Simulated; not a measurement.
All numbers below come from an electronic-structure code, DFT PBE, scalar-relativistic, plane waves, PAW. Settings: cutoff 420 eV, Γ-centred meshes spaced at most about 0.3 Å⁻¹, and about 0.25 Å⁻¹ or finer for metals (2π included), Gaussian smearing. No spin polarisation.

All energies are static (0 K, no zero-point motion).

**Question.** Which of these relaxed structures of Si2Sb2Te is the lowest in energy?
A.

```xyz
10
Lattice="3.0820 -4.1395 0.0000 3.0820 4.1395 0.0000 0.0000 0.0000 11.9878" Properties=species:S:1:pos:R:3 pbc="T T T"
Si    1.8946    0.0000    7.1794
Si    4.2693    0.0000    7.1794
Si    1.8946    0.0000    4.8084
Si    4.2693    0.0000    4.8084
Sb    1.5410    2.0698    8.7916
Sb    1.5410   -2.0698    3.1962
Sb    1.5410    2.0698    3.1962
Sb    1.5410   -2.0698    8.7916
Te    1.5410    2.0698    0.0000
Te    1.5410   -2.0698    0.0000
```

B.

```xyz
5
Lattice="2.0347 1.1748 8.5149 -2.0347 1.1748 8.5149 0.0000 -2.3495 8.5149" Properties=species:S:1:pos:R:3 pbc="T T T"
Si    0.0000    0.0000   15.2738
Si    0.0000    0.0000   10.2707
Sb    0.0000    0.0000    5.3751
Sb    0.0000    0.0000   20.1695
Te    0.0000    0.0000    0.0000
```

C.

```xyz
5
Lattice="-2.0565 6.1622 3.0214 2.0565 -6.1622 3.0214 2.0565 6.1622 -3.0214" Properties=species:S:1:pos:R:3 pbc="T T T"
Si    0.0000    8.2367    0.0561
Si    0.0000    4.0877    0.0561
Sb    2.0565    4.3170   -1.5895
Sb    0.0000    1.8452    1.4319
Te    0.0000    6.1622    1.5563
```

**Answer.** C. The next of these, B, lies 79 meV/atom higher. Forms: C Imm2; B R-3m; A Cmmm. Counting all near atoms (for each partner element, those within 1.25 times its shortest distance or 1.15 times the sum of covalent radii, where it is the nearest in units of that sum or under 1.3): C has Si 4, Sb 3, Te 2; B has Si 6, Sb 6, Te 6; A has Si 4, Sb 5, Te 4. A holds Si–Si units of three or more atoms (shortest 2.37 Å) (bonds between like non-metal atoms; other contacts aren't counted). All come from invented guesses. The lowest form computed isn't among them: it has space group Cmc2_1 (No. 36), 30.6 Å³/atom and lies 4 meV/atom below the best shown. Even the lowest of the cells shown lies +0.13 eV/atom against the elements.

Spin–orbit coupling, which can matter for Sb and Te, is left out. Cells relaxed within their symmetry can be saddle points. Some structure types and database cells were kept out of the candidates from the start, so a known form may be missing.
